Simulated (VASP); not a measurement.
Crystal: GdSe.

```xyz
2
Lattice="0.0000 2.8855 2.8855 2.8855 0.0000 2.8855 2.8855 2.8855 0.0000" Properties=species:S:1:pos:R:3 pbc="T T T"
Gd    2.8855    2.8855    2.8855
Se    0.0000    0.0000    0.0000
```

The cell comes from a database or a generator and needn't be the stable form of this composition.

Base run:

* Program: VASP 6.6.1
* Functional: PBEsol
* Potentials or basis: VASP PAW PBE potentials, release 64 (Gd, Se)
* Cutoff: 520 eV
* k mesh: 6 × 6 × 6
* Occupations: gaussian, width 0.05 eV
* Spin: collinear spin, ferromagnetic start
* Starting moments: [7.0, 0.0] μB
* Hubbard terms: Gd f U = 7 eV

Its results: pressure -0.2 GPa; site moments Gd +6.90; Se -0.05 μB.

The run is repeated on the same cell with these changes: further incar settings from ALGO = Fast; EDIFF = 1e-06; NBANDS = 23 to ALGO = Normal; EDIFF = 1e-07; fixed moment from none to 4 μB. What comes out?

Pressure 8.6 GPa; site moments Gd +6.16; Se -0.68 μB.

Caveats: the PAW data sets were made with another functional, which shifts forces and pressure a little; a cell with one magnetic atom can't hold antiferromagnetic order, which such compounds often take; the moment is held away from its start (some runs); the total moment is fixed, so each spin has its own Fermi level (some runs).

Of two timed runs behind this (PBEsol+U single point; inputs of 2 atoms), the shorter took 79 s of wall time and the longer 3.1 min, on one MPI rank of Intel Xeon Platinum 8488C (Sapphire Rapids). Launch command: `mpirun -np 1 vasp_std > vasp.out`. The hosts were shared with other jobs.
